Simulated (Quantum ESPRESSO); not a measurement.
# HfO2 (Fm-3m): a volume series of phonon spectra, part 4 of 8

Aim: how the vibrations of HfO2 shift with volume, and the expansion that follows.

Quantum ESPRESSO 7.5; DFT PBEsol, scalar-relativistic, plane waves, GBRV ultrasoft pseudopotentials.

So far. Step 3 (Finding the static equilibrium): After the last step pw.x solved the final cell once more on a basis chosen for it, which moves the energy without moving the atoms. Step 4 (Ground state at this cell): On a basis chosen for the relaxed cell the pressure is 0.026 GPa, small enough for phonons.

## Step 5: Born charges and dielectric tensor

In a polar crystal the Born charges and ε∞ give the long-range dipole term that a finite supercell misses. They are those of this k-mesh and were not tested on a denser one; where the gap is small they converge slowly, and the LO modes with them.

ph.in reads:

```
phonons
&inputph
   prefix = 'x'
   outdir = './tmp'
   fildyn = 'x.dyn'
   tr2_ph = 1.0d-18
   epsil = .true.
/
0.000000000 0.000000000 0.000000000
```

scf.in reads:

```
&control
   calculation = 'scf'
   prefix = 'x'
   outdir = './tmp'
   pseudo_dir = './pseudo'
   tprnfor = .true.
   tstress = .true.
/
&system
   ibrav = 0
   nat = 3
   ntyp = 2
   ecutwfc = 45.0
   ecutrho = 270.0
   occupations = 'fixed'
   nbnd = 14
/
&electrons
   conv_thr = 1.0d-12
   mixing_beta = 0.7
   electron_maxstep = 100
/
ATOMIC_SPECIES
 Hf    178.4900  Hf.upf
 O      15.9990  O.upf
CELL_PARAMETERS angstrom
     0.000000000    2.514479451    2.514479451
     2.514479451    0.000000000    2.514479451
     2.514479451    2.514479451    0.000000000
ATOMIC_POSITIONS crystal
 Hf     0.000000000   0.000000000   0.000000000
 O      0.250000000   0.250000000   0.250000000
 O      0.750000000   0.750000000   0.750000000
K_POINTS automatic
 6 6 6 0 0 0
```

The run is started by

```bash
$ OMP_NUM_THREADS=1 mpirun -n 8 ph.x -nk 8 -in ph.in > ph.out
```

The program printed:

```text
[banner, memory and clock lines left out]
Program PHONON v.7.5

     ./tmp/x.save/

     IMPORTANT: XC functional enforced from input :
     Exchange-correlation= PBESOL
                           (   1   4  10   8   0   0   0)
     Any further DFT definition will be discarded
     Please, verify this is what you really want

     G-vector sticks info

     negative rho (up, down):  1.170E-01 0.000E+00
     Reading collected, re-writing distributed wavefunctions in ./tmp/

     Number and degeneracy of irreps per q-point
       N         xq(1)         xq(2)         xq(3)   N irreps
       1   0.000000000   0.000000000   0.000000000       3
        3   3   3

     Calculation of q =    0.0000000   0.0000000   0.0000000

     phonons

     bravais-lattice index     =            0
     lattice parameter (alat)  =       6.7199  a.u.
     unit-cell volume          =     214.5709 (a.u.)^3
     number of atoms/cell      =            3
     number of atomic types    =            2
     kinetic-energy cut-off    =      45.0000  Ry
     charge density cut-off    =     270.0000  Ry
     convergence threshold     =      1.0E-18
     beta                      =       0.7000
     number of iterations used =            4
     Exchange-correlation= PBESOL
                           (   1   4  10   8   0   0   0)

     celldm(1)=    6.71989  celldm(2)=    0.00000  celldm(3)=    0.00000
     celldm(4)=    0.00000  celldm(5)=    0.00000  celldm(6)=    0.00000

     crystal axes: (cart. coord. in units of alat)
               a(1) = (  0.0000  0.7071  0.7071 )
               a(2) = (  0.7071  0.0000  0.7071 )
               a(3) = (  0.7071  0.7071  0.0000 )

     reciprocal axes: (cart. coord. in units 2 pi/alat)
               b(1) = ( -0.7071  0.7071  0.7071 )
               b(2) = (  0.7071 -0.7071  0.7071 )
               b(3) = (  0.7071  0.7071 -0.7071 )

     Atoms inside the unit cell:

     Cartesian axes

     site n.  atom      mass           positions (alat units)
        1  Hf    178.4900   tau(    1) = (    0.00000    0.00000    0.00000  )
        2  O      15.9990   tau(    2) = (    0.35355    0.35355    0.35355  )
        3  O      15.9990   tau(    3) = (    1.06066    1.06066    1.06066  )

     Computing dynamical matrix for
                    q = (   0.0000000   0.0000000   0.0000000 )

     49 Sym.Ops. (with q -> -q+G )

     G cutoff =  308.8360  (  16145 G-vectors)     FFT grid: ( 36, 36, 36)
     G cutoff =  205.8907  (   8801 G-vectors)  smooth grid: ( 30, 30, 30)
     number of k points=    16
                       cart. coord. in units 2pi/alat
        k(    1) = (   0.0000000   0.0000000   0.0000000), wk =   0.0092593
        k(    2) = (   0.1178511   0.1178511  -0.1178511), wk =   0.0740741
        k(    3) = (   0.2357023   0.2357023  -0.2357023), wk =   0.0740741
        k(    4) = (  -0.3535534  -0.3535534   0.3535534), wk =   0.0370370
        k(    5) = (   0.2357023   0.0000000  -0.0000000), wk =   0.0555556
        k(    6) = (   0.3535534   0.1178511  -0.1178511), wk =   0.2222222
        k(    7) = (  -0.2357023  -0.4714045   0.4714045), wk =   0.2222222
        k(    8) = (  -0.1178511  -0.3535534   0.3535534), wk =   0.2222222
        k(    9) = (   0.0000000  -0.2357023   0.2357023), wk =   0.1111111
        k(   10) = (   0.4714045   0.0000000  -0.0000000), wk =   0.0555556
        k(   11) = (  -0.1178511  -0.5892557   0.5892557), wk =   0.2222222
        k(   12) = (  -0.0000000  -0.4714045   0.4714045), wk =   0.1111111
        k(   13) = (  -0.7071068   0.0000000   0.0000000), wk =   0.0277778
        k(   14) = (  -0.2357023  -0.4714045   0.7071068), wk =   0.2222222
        k(   15) = (  -0.1178511  -0.3535534   0.5892557), wk =   0.2222222
        k(   16) = (  -0.7071068   0.2357023   0.0000000), wk =   0.1111111

     PseudoPot. # 1 for Hf read from file:
     ./pseudo/Hf.upf
     Pseudo is Ultrasoft + core correction, Zval = 12.0
     Using radial grid of  921 points,  8 beta functions with:
                l(1) =   0
                l(2) =   0
                l(3) =   0
                l(4) =   1
                l(5) =   1
                l(6) =   2
                l(7) =   2
                l(8) =   3
     Q(r) pseudized with  6 coefficients,  rinner =    1.200   1.200   1.200
                                                       1.200   1.200   1.200
                                                       1.200

     PseudoPot. # 2 for O  read from file:
     ./pseudo/O.upf
     Pseudo is Ultrasoft + core correction, Zval =  6.0
     Using radial grid of  737 points,  5 beta functions with:
                l(1) =   0
                l(2) =   0
                l(3) =   1
                l(4) =   1
                l(5) =   2
     Q(r) pseudized with  8 coefficients,  rinner =    0.900   0.900   0.900
                                                       0.900   0.900

     Mode symmetry, O_h (m-3m)  point group:

     Electric field:
     Dielectric constant
     Born effective charges as d Force / d E

     Atomic displacements:
     There are    3 irreducible representations

     Representation     1      3 modes -  To be done

     Representation     2      3 modes -  To be done

     Representation     3      3 modes -  To be done

     Alpha used in Ewald sum =   2.6000

     negative rho (up, down):  1.170E-01 0.000E+00

     Electric Fields Calculation

      thresh= 1.000E-02 alpha_mix =  0.700 |ddv_scf|^2 =  3.656E-08

      thresh= 1.912E-05 alpha_mix =  0.700 |ddv_scf|^2 =  9.081E-10

      thresh= 3.013E-06 alpha_mix =  0.700 |ddv_scf|^2 =  7.149E-11

      thresh= 8.455E-07 alpha_mix =  0.700 |ddv_scf|^2 =  3.079E-12

      thresh= 1.755E-07 alpha_mix =  0.700 |ddv_scf|^2 =  5.458E-14

      thresh= 2.336E-08 alpha_mix =  0.700 |ddv_scf|^2 =  1.543E-16

      thresh= 1.242E-09 alpha_mix =  0.700 |ddv_scf|^2 =  1.335E-17

      thresh= 3.654E-10 alpha_mix =  0.700 |ddv_scf|^2 =  7.010E-20

     End of electric fields calculation

          Dielectric constant in cartesian axis

          (       5.262866701       0.000000000       0.000000000 )
          (      -0.000000000       5.262866701       0.000000000 )
          (       0.000000000       0.000000000       5.262866701 )

          Effective charges (d Force / dE) in cartesian axis without acoustic sum rule applied (asr)

           atom    1  Hf    Mean Z*:        5.52310
      Ex  (        5.52310        0.00000        0.00000 )
      Ey  (        0.00000        5.52310        0.00000 )
      Ez  (        0.00000        0.00000        5.52310 )
           atom    2  O     Mean Z*:       -2.76161
      Ex  (       -2.76161       -0.00000        0.00000 )
      Ey  (       -0.00000       -2.76161        0.00000 )
      Ez  (        0.00000        0.00000       -2.76161 )
           atom    3  O     Mean Z*:       -2.76161
      Ex  (       -2.76161       -0.00000       -0.00000 )
      Ey  (       -0.00000       -2.76161        0.00000 )
      Ez  (       -0.00000        0.00000       -2.76161 )

          Effective charges Sum: Mean:       -0.00011
             -0.00011       -0.00000        0.00000
             -0.00000       -0.00011        0.00000
              0.00000        0.00000       -0.00011

          Effective charges (d Force / dE) in cartesian axis with asr applied:
           atom    1  Hf    Mean Z*:        5.52314
      E*x (        5.52314        0.00000        0.00000 )
      E*y (        0.00000        5.52314       -0.00000 )
      E*z (       -0.00000       -0.00000        5.52314 )
           atom    2  O     Mean Z*:       -2.76157
      E*x (       -2.76157       -0.00000        0.00000 )
      E*y (       -0.00000       -2.76157        0.00000 )
      E*z (        0.00000       -0.00000       -2.76157 )
           atom    3  O     Mean Z*:       -2.76157
      E*x (       -2.76157        0.00000       -0.00000 )
      E*y (       -0.00000       -2.76157       -0.00000 )
      E*z (       -0.00000        0.00000       -2.76157 )

     Representation #   1 modes #   1   2   3

     Self-consistent Calculation

      thresh= 1.000E-02 alpha_mix =  0.700 |ddv_scf|^2 =  1.473E-06

      thresh= 1.214E-04 alpha_mix =  0.700 |ddv_scf|^2 =  3.639E-08

      thresh= 1.908E-05 alpha_mix =  0.700 |ddv_scf|^2 =  2.222E-11

      thresh= 4.714E-07 alpha_mix =  0.700 |ddv_scf|^2 =  2.814E-13

      thresh= 5.305E-08 alpha_mix =  0.700 |ddv_scf|^2 =  6.448E-16

      thresh= 2.539E-09 alpha_mix =  0.700 |ddv_scf|^2 =  2.506E-17

      thresh= 5.006E-10 alpha_mix =  0.700 |ddv_scf|^2 =  1.784E-19

     End of self-consistent calculation

     Convergence has been achieved

     Representation #   2 modes #   4   5   6

     Self-consistent Calculation

      thresh= 1.000E-02 alpha_mix =  0.700 |ddv_scf|^2 =  6.690E-07

[...]
End of self-consistent calculation

     Convergence has been achieved

     Representation #   3 modes #   7   8   9

     Self-consistent Calculation

      thresh= 1.000E-02 alpha_mix =  0.700 |ddv_scf|^2 =  1.219E-06

      thresh= 1.104E-04 alpha_mix =  0.700 |ddv_scf|^2 =  4.199E-08

      thresh= 2.049E-05 alpha_mix =  0.700 |ddv_scf|^2 =  1.329E-09

      thresh= 3.646E-06 alpha_mix =  0.700 |ddv_scf|^2 =  7.116E-12

      thresh= 2.668E-07 alpha_mix =  0.700 |ddv_scf|^2 =  2.054E-14

      thresh= 1.433E-08 alpha_mix =  0.700 |ddv_scf|^2 =  4.379E-16

      thresh= 2.093E-09 alpha_mix =  0.700 |ddv_scf|^2 =  3.825E-18

      thresh= 1.956E-10 alpha_mix =  0.700 |ddv_scf|^2 =  8.387E-20

     End of self-consistent calculation

     Convergence has been achieved

     Number of q in the star =    1
     List of q in the star:
          1   0.000000000   0.000000000   0.000000000

          Dielectric constant in cartesian axis

          (       5.262866701       0.000000000       0.000000000 )
          (      -0.000000000       5.262866701       0.000000000 )
          (       0.000000000       0.000000000       5.262866701 )

          Effective charges (d Force / dE) in cartesian axis without acoustic sum rule applied (asr)

           atom    1  Hf    Mean Z*:        5.52310
      Ex  (        5.52310        0.00000        0.00000 )
      Ey  (        0.00000        5.52310        0.00000 )
      Ez  (        0.00000        0.00000        5.52310 )
           atom    2  O     Mean Z*:       -2.76161
      Ex  (       -2.76161       -0.00000        0.00000 )
      Ey  (       -0.00000       -2.76161        0.00000 )
      Ez  (        0.00000        0.00000       -2.76161 )
           atom    3  O     Mean Z*:       -2.76161
      Ex  (       -2.76161       -0.00000       -0.00000 )
      Ey  (       -0.00000       -2.76161        0.00000 )
      Ez  (       -0.00000        0.00000       -2.76161 )

          Effective charges Sum: Mean:       -0.00011
             -0.00011       -0.00000        0.00000
             -0.00000       -0.00011        0.00000
              0.00000        0.00000       -0.00011

          Effective charges (d Force / dE) in cartesian axis with asr applied:
           atom    1  Hf    Mean Z*:        5.52314
      E*x (        5.52314        0.00000        0.00000 )
      E*y (        0.00000        5.52314       -0.00000 )
      E*z (       -0.00000       -0.00000        5.52314 )
           atom    2  O     Mean Z*:       -2.76157
      E*x (       -2.76157       -0.00000        0.00000 )
      E*y (       -0.00000       -2.76157        0.00000 )
      E*z (        0.00000       -0.00000       -2.76157 )
           atom    3  O     Mean Z*:       -2.76157
      E*x (       -2.76157        0.00000       -0.00000 )
      E*y (       -0.00000       -2.76157       -0.00000 )
      E*z (       -0.00000        0.00000       -2.76157 )

     Diagonalizing the dynamical matrix

     q = (    0.000000000   0.000000000   0.000000000 )

 **************************************************************************
     freq (    1) =      -0.448430 [THz] =     -14.958029 [cm-1]
     freq (    2) =      -0.448430 [THz] =     -14.958029 [cm-1]
     freq (    3) =      -0.448430 [THz] =     -14.958029 [cm-1]
     freq (    4) =       7.447480 [THz] =     248.421179 [cm-1]
     freq (    5) =       7.447480 [THz] =     248.421179 [cm-1]
     freq (    6) =       7.447480 [THz] =     248.421179 [cm-1]
     freq (    7) =      17.627841 [THz] =     588.001475 [cm-1]
     freq (    8) =      17.627841 [THz] =     588.001475 [cm-1]
     freq (    9) =      17.627841 [THz] =     588.001475 [cm-1]
 **************************************************************************

     Mode symmetry, O_h (m-3m)  point group:

     freq (   1-   3) =        -15.0  [cm-1]   --> T_1u G_15  G_4- I
     freq (   4-   6) =        248.4  [cm-1]   --> T_1u G_15  G_4- I
     freq (   7-   9) =        588.0  [cm-1]   --> T_2g G_25' G_5+ R
```

It took 38 s on 8 MPI ranks of Arm Neoverse V2, shared host; 5 min of CPU time.

ε∞:

```
5.26 0.00 0.00
0.00 5.26 0.00
0.00 0.00 5.26
```

Born charge (rows field, columns displacement), before the sum rule (e), principal values of the symmetric part by kind of site:

| atom | atoms with these values | low | middle | high | mean |
| --- | --- | --- | --- | --- | --- |
| Hf1 | 1 | 5.52 | 5.52 | 5.52 | 5.52 |
| O2 | 2 | -2.76 | -2.76 | -2.76 | -2.76 |

In full for O2:

```
-2.76  0.00  0.00
 0.00 -2.76  0.00
 0.00  0.00 -2.76
```

The Born charges sum to zero within 1.2e-4 e; the rest is removed before use. Acoustic frequencies in this log differ from zero by the error of the sum rule, which ph.x does not impose. This version of ph.x has a suspected fault in its gradient-corrected response, so the tensors carry some doubt.

(Continued in part 5 of 8.)

[Logs are printed without paths, hosts, clocks, repeated set-up lines and the standing remarks that a program may print on its own settings, such as how far it seeks lower states.]

[Hosts, paths, dates, database ids (printed as entryN), source tags and the programs' standing remarks are cut or masked in the printed files.]

[A step with changed settings may run another functional than the one named; its input shows which.]

[Of the runs on displaced cells, only some may be shown.]
